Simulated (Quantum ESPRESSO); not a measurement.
This Quantum ESPRESSO 7.5 run on TiI2 needs a look.

Contents of pw.in:

```
&CONTROL
  calculation = 'scf'
  prefix = 'pwscf'
  outdir = './tmp'
  pseudo_dir = './pseudo'
  tprnfor = .true.
  disk_io = 'nowf'
/
&SYSTEM
  ibrav = 0
  nat = 6
  ntyp = 4
  ecutwfc = 45
  ecutrho = 360
  nbnd = 39
  occupations = 'smearing'
  smearing = 'gaussian'
  degauss = 0.00367493
  nspin = 2
  starting_magnetization(1) = 24
  starting_magnetization(2) = 0
  starting_magnetization(3) = -24
  starting_magnetization(4) = -0
  nosym = .true.
  constrained_magnetization = 'atomic'
  lambda = 0.02
/
&ELECTRONS
  conv_thr = 1.5d-06
  electron_maxstep = 2
  mixing_beta = 0.3
  mixing_ndim = 12
/
ATOMIC_SPECIES
Ti1   47.8670 ti_lda_v1.4.uspp.F.UPF
I1   126.9045 i_lda_v1.uspp.F.UPF
Ti2   47.8670 ti_lda_v1.4.uspp.F.UPF
I2   126.9045 i_lda_v1.uspp.F.UPF
CELL_PARAMETERS angstrom
   4.3622708400    0.0000000000    7.0372482400
  -2.1811354200    3.7778373600    0.0000000000
  -4.3622708400    0.0000000000    7.0372482400
ATOMIC_POSITIONS crystal
Ti1    0.0000000000    0.0000000000    0.0000000000
I1     0.2926666667    0.6666666667    0.9593333333
I1     0.7073333333    0.3333333333    0.0406666667
Ti2    0.5000000000    0.0000000000    0.5000000000
I2     0.7926666667    0.6666666667    0.4593333333
I2     0.2073333333    0.3333333333    0.5406666667
K_POINTS automatic
2 2 2 0 0 0
HUBBARD {ortho-atomic}
U Ti1-3d 7.0
U Ti2-3d 7.0
```

Potentials or basis: GBRV 1.5 LDA.

Command:

```sh
$ OMP_NUM_THREADS=1 pw.x -in pw.in > pw.out
```

pw.out:

```text
This program is part of the open-source Quantum ESPRESSO suite
     for quantum simulation of materials; please cite
         "P. Giannozzi et al., J. Phys.:Condens. Matter 21 395502 (2009);
         "P. Giannozzi et al., J. Phys.:Condens. Matter 29 465901 (2017);
         "P. Giannozzi et al., J. Chem. Phys. 152 154105 (2020);
     in publications or presentations arising from this work. More details at

     G-vector sticks info
     --------------------
     sticks:   dense  smooth     PW     G-vecs:    dense   smooth      PW
     Sum        3551    1789    527               180431    63947   10319

     Using Slab Decomposition

     bravais-lattice index     =            0
     lattice parameter (alat)  =      15.6462  a.u.
     unit-cell volume          =    1565.2559 (a.u.)^3
     number of atoms/cell      =            6
     number of atomic types    =            4
     number of electrons       =        52.00
     number of Kohn-Sham states=           39
[... 278 lines left out ...]
      -0.658  0.359  0.187 -0.339 -0.537
      -0.379 -0.623  0.069  0.606 -0.309
      -0.325 -0.601 -0.088 -0.628  0.362
      -0.563  0.348 -0.219  0.350  0.626
     occupation matrix ns (before diag.):
       0.053 -0.004 -0.002  0.002  0.004
      -0.004  0.049  0.002 -0.004 -0.014
      -0.002  0.002  0.047 -0.009 -0.004
       0.002 -0.004 -0.009  0.049  0.004
       0.004 -0.014 -0.004  0.004  0.053

     Number of occupied Hubbard levels =    1.2826

     negative rho (up, down):  2.050E+00 2.051E+00
     constraint energy (Ry) =      5.76748238

     total energy              =    -492.65279196 Ry
     estimated scf accuracy    <      19.04782911 Ry

     total magnetization       =     0.02 Bohr mag/cell
     absolute magnetization    =     2.88 Bohr mag/cell
     lambda                    =       0.02 Ry

     iteration #  2     ecut=    45.00 Ry     beta= 0.30
     Davidson diagonalization with overlap
     ethr =  1.00E-02,  avg # of iterations =  3.4

     negative rho (up, down):  1.475E-01 1.477E-01
     constraint energy (Ry) =      2.61247910

     total energy              =    -494.96481798 Ry
     estimated scf accuracy    <       8.27425505 Ry

     total magnetization       =    -0.07 Bohr mag/cell
     absolute magnetization    =     4.51 Bohr mag/cell
     lambda                    =       0.02 Ry

     End of self-consistent calculation

     convergence NOT achieved after   2 iterations: stopping

=------------------------------------------------------------------------------=
   JOB DONE.
=------------------------------------------------------------------------------=
```

Q: What happened, and what is wrong with the input?

A: The calculation stopped without meeting its thresholds. The input holds a flaw that was put in on purpose: too few SCF iterations.

Run time: the Quantum ESPRESSO run behind this (6 atoms in its input, 2 SCF iterations) lasted 27 s of wall time on one thread of Intel Xeon 6975P-C (Granite Rapids). The host was shared, so the time is rough.
